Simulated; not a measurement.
Level of theory: DFT PBE, scalar-relativistic, plane waves, PAW. All cells share a 420 eV cutoff and Γ-centred k meshes spaced at most about 0.3 Å⁻¹ (about 0.25 or finer for metals, 2π included). No spin polarisation.

These are static total energies at zero pressure.

Two forms of Cs3InO2 were relaxed alike.

A.

```
Cs In O
1.0
    -3.18506    3.18506    5.22113
     3.18506   -3.18506    5.22113
     3.18506    3.18506   -5.22113
Cs In O
3 1 2
Direct
  0.75000 0.25000 0.50000
  0.25000 0.75000 0.50000
  0.00000 0.00000 0.00000
  0.50000 0.50000 0.00000
  0.70368 0.70368 0.00000
  0.29632 0.29632 0.00000
```

B.

```
Cs In O
1.0
     7.32111    0.00000    0.00000
     0.00000    6.95978    0.00000
    -0.03256    0.00000    8.31301
Cs In O
6 2 4
Direct
  0.12031 0.50000 0.38209
  0.26605 0.00000 0.14319
  0.56891 0.50000 0.14552
  0.71190 0.00000 0.38676
  0.55790 0.50000 0.62475
  0.27193 0.00000 0.62204
  0.02721 0.50000 0.91206
  0.80447 0.00000 0.91548
  0.91846 0.74978 0.03568
  0.91846 0.25022 0.03568
  0.41695 0.24998 0.39846
  0.41695 0.75003 0.39846
```

Task: Which form is favoured at zero pressure, and by what margin per atom?

Result: B is lower, by 172 meV/atom. A has space group I4/mmm (No. 139), 35.3 Å³/atom and no gap on its mesh; B has space group Pm (No. 6), 35.3 Å³/atom and a gap of 0.77 eV. Counting O atoms around Cs and In (those within 1.25 times the shortest such distance or 1.15 times the sum of covalent radii; a plus sign parts nearer from farther groups; a slash parts the counts of unlike sites), A has Cs 2/4, In 2 and B has Cs 2/2+2/4, In 2. In A, Cs on a site of symmetry -4m2 is surrounded by 4 O at 3.22 Å, 4 Cs at 4.12 Å, 4 In at 4.12 Å, 4 Cs at 4.50 Å and 2 Cs at 5.22 Å; In is surrounded by 2 O at 2.13 Å and 8 Cs at 4.12 Å; around O lie 1 In at 2.13 Å and 5 Cs at 3.09–3.22 Å; 1 more site not described. In B, around Cs on its first site lie 2 O at 2.79 Å, 2 O at 3.67 Å, 2 Cs at 3.78–3.83 Å, 1 In at 3.96 Å, 4 Cs at 4.15–4.16 Å, 1 In at 4.46 Å and 4 Cs at 4.48–4.59 Å; around In on its first site lie 2 O at 2.17 Å, 2 In at 3.84 Å and 6 Cs at 3.88–4.41 Å; O on its first site has 2 In at 2.17 Å and 2 Cs at 3.21–3.23 Å; 7 more sites not described. Origin: A, invented; B, invented, then shaken at random and relaxed again.

Kohn–Sham gaps at this level usually fall short of measured ones. A magnetic state wasn't ruled out in cells without spin, among them I4/mmm. Cells relaxed within their symmetry can be saddle points.
